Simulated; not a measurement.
**What a trial cell of Sn3S relaxes into**

Method: DFT PBE, scalar-relativistic, plane waves, PAW.

Sn3S was placed on the Cu3Au (L1_2) structure type (Pm-3m, No. 221), with S in place of Au, Sn in place of Cu, at a guessed volume.

The final relaxation ran on this input, with the default PAW datasets:

```yaml
crystal:
  lattice:
    - [4.6787684407, 0.0, 0.0]
    - [0.0, 4.6787684407, 0.0]
    - [0.0, 0.0, 4.6787684407]
  atoms:
    - { symbol: Sn, position: [0.0, 0.5, 0.5] }
    - { symbol: Sn, position: [0.5, 0.0, 0.5] }
    - { symbol: Sn, position: [0.5, 0.5, 0.0] }
    - { symbol: S, position: [0.0, 0.0, 0.0] }
basis:
  ecutwfc: 420
kpoints:
  mp_grid: { grid: [10, 10, 10] }
hamiltonian:
  xc: pbe
scf:
  occupations: { method: gaussian, width: 0.1 }
output:
  forces: true
  stress: true
  eigenvalues: true
relax:
  adjacent_minimum: "off"
  f_tol: 0.01
  max_steps: 80
  cell: { stress_tol: 0.05 }
```

Launched as:

```bash
dft run input.yaml --threads 1 --pin off --max-ram 2560MiB --backend cpu --events-out ev --progress --plain --runs-dir out
```

The run took 23 s on 1 thread of Arm Neoverse V1, with other jobs on the host, peak memory 0.42 GiB.

End of the output:

```
SCF converged after 5 iterations
Free energy (F): -18974.209537 eV
Harris-Foulkes:  -18974.209537 eV  (|F-HF|=1.82e-11)
Internal energy: -18974.199223 eV  (E = F + TS)
E sigma→0 (E₀):  -18974.204380 eV
Entropy (-TS):   -0.010314 eV (-2.578 meV/atom)
Fermi energy:    10.021791 eV
--- Per-component energies (eV) ---
  E_band       = -265.261044
  E_kinetic    = 660.640765
  E_local      = -2753.573126  (includes V_loc(G=0)·N_el)
  E_nonlocal   = -69.482333
  E_hartree    = 1665.714374
  E_xc         = -1245.077895
  E_vxc        = -375.107149  (∫ρ·V_xc dr)
  E_paw        = -13002.012194  (= ΣΔE_a)
  E_vpaw       = -1059.168227  (= ΣTr[D̂ρ^β])
  E_aug_tail   = 0.000000  (compensation charges beyond the density's cutoff)
  E_ewald      = -4230.408814
  E_smearing   = -0.010314  (= −TS)
  E_closure    = 0.000000  (closes the sum)
  Σ components = -18974.209537   (vs F -18974.209537, Δ=0.00e0)
--- Forces (eV/Å), atoms counted from 1 ---
  atom   1  Sn     0.00000000     0.00000000     0.00000000
  atom   2  Sn     0.00000000     0.00000000     0.00000000
  atom   3  Sn     0.00000000     0.00000000     0.00000000
  atom   4  S      0.00000000     0.00000000     0.00000000
  max |Σ_I F_I| component: 1.33e-28 eV/Å
--- Stress (GPa, compression-positive) ---
       -0.007572       0.000000       0.000000
        0.000000      -0.007572       0.000000
        0.000000       0.000000      -0.007572
  P = ⅓ Tr σ = -0.0076 GPa (-0.076 kbar)
--- Relaxed structure (1 steps of the walk, 1 accepted, 1 SCFs on fresh bases) ---
  F+E_penalty+E_count = -18974.20953709 eV   max|allowed force component| = 3.474e-29 eV/Å   (the final SCF, on the basis selected at the relaxed cell)
  cell:  # Å, volume = 102.4223 Å³
    - [4.678768, 0.0, 0.0]
    - [0.0, 4.678768, 0.0]
    - [0.0, 0.0, 4.678768]
  atoms:
    - { symbol: Sn, position: [0.0, 0.5, 0.5] }
    - { symbol: Sn, position: [0.5, 0.0, 0.5] }
    - { symbol: Sn, position: [0.5, 0.5, 0.0] }
    - { symbol: S, position: [0.0, 0.0, 0.0] }
```

Absolute energies hang on the potentials; compare differences alone.

The result has space group Pm-3m (No. 221). Around Sn lie 4 S at 3.31 Å and 8 Sn at 3.31 Å; S has 12 Sn at 3.31 Å.

Against the elements it lies at 0.12 eV/atom. Energies over the elements count from the elements' standard structures at the same level, with no empirical corrections.

For metals, differences of a few meV/atom aren't resolved.

Symmetry constrained the relaxation, so the result can be a saddle point.